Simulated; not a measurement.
**Energy ranking of Al3Ga3N2 structures**

Computed with DFT PBE, scalar-relativistic, plane waves, PAW. All cells share a 420 eV cutoff and Γ-centred k meshes spaced at most about 0.3 Å⁻¹ (about 0.25 or finer for metals, 2π included). No spin polarisation.

The zero of energy is the elements' standard structures at the same level (N₂ as a molecule); no fitted shifts are applied.

These are static total energies at zero pressure. Only the structures computed here compete, so a lower one can exist.

Invented guesses were relaxed alike, and ends that match in structure were merged. ΔE counts from the first row. Coordination counts Al or Ga atoms around N (for each partner element, those within 1.25 times its shortest distance or 1.15 times the sum of covalent radii, where it is the nearest in units of that sum or under 1.3). The ends were matched against large subsets of the Crystallography Open Database and the Materials Project, so a missing match doesn't prove that a structure is unreported.

| # | reached from | type and space group | atoms | Å³/atom | coordination | ΔE (meV/atom) | gap on mesh (eV) | in databases |
| --- | --- | --- | --- | --- | --- | --- | --- | --- |
| 1 | a cell proposed by chemical analogy | P3m1 (No. 156) | 8 | 15.0 | N 4 | 0 | 0.00 | no match |
| 2 | a cell proposed by chemical analogy | P-3m1 (No. 164) | 8 | 13.3 | N 6 | 128 | 0.00 | no match |
| 3 | a cell proposed by chemical analogy | P3m1 (No. 156) | 8 | 15.0 | N 4 | 202 | 0.00 | no match |

The lowest: Space group P3m1 (No. 156), trigonal, a = 3.076 Å, c = 14.619 Å. Al on its first site is surrounded by 4 N at 1.88–1.92 Å and 12 Al at 3.08–3.14 Å; Al on its second site has 3 N at 1.90 Å, 3 Ga at 3.02 Å and 9 Al at 3.08–3.14 Å; Al on its third site is surrounded by 1 N at 1.94 Å, 3 Ga at 2.88 Å and 9 Al at 3.08–3.11 Å; Ga on its first site is surrounded by 9 Ga at 2.95–3.08 Å, 3 Al at 3.02 Å and 1 N at 3.11 Å; N on its first site is surrounded by 4 Al at 1.88–1.94 Å; 3 more sites not described. Its energy over the elements is −0.53 eV/atom. It lies below the elements, which doesn't yet make it stable against other compounds or structures. An observed structure of this formula, if there is one, may be missing.

```cif
data_structure
_symmetry_space_group_name_H-M 'P 1'
_symmetry_Int_Tables_number 1
_cell_length_a 3.0762
_cell_length_b 3.0762
_cell_length_c 14.6190
_cell_angle_alpha 90.000
_cell_angle_beta 90.000
_cell_angle_gamma 120.000
_cell_volume 119.81
loop_
_atom_site_label
_atom_site_type_symbol
_atom_site_fract_x
_atom_site_fract_y
_atom_site_fract_z
_atom_site_occupancy
Al1 Al 0.33333 0.66667 0.17524 1
Al2 Al 0.00000 0.00000 0.35207 1
Al3 Al 0.00000 0.00000 0.00101 1
Ga1 Ga 0.33333 0.66667 0.51880 1
Ga2 Ga 0.33333 0.66667 0.84592 1
Ga3 Ga 0.66667 0.33333 0.68014 1
N1 N 0.00000 0.00000 0.13350 1
N2 N 0.33333 0.66667 0.30632 1
```

The second: Space group P-3m1 (No. 164), trigonal, a = 2.925 Å, c = 14.362 Å. Al on a site of symmetry 3m is surrounded by 3 N at 2.08 Å, 3 Ga at 2.84 Å and 9 Al at 2.92 Å; Al on a site of symmetry -3m is surrounded by 6 N at 2.05 Å and 12 Al at 2.92 Å; Ga on a site of symmetry 3m is surrounded by 3 Al at 2.84 Å, 9 Ga at 2.92–3.03 Å and 1 N at 3.50 Å; N is surrounded by 6 Al at 2.05–2.08 Å, 9 N at 2.88–2.92 Å and 1 Ga at 3.50 Å; 1 more site not described. Counting Al or Ga atoms around N, the first has N 4 and the second has N 6. Cells relaxed within their symmetry can be saddle points. Some types were kept out of the candidates beforehand, so the set may lack a known form.
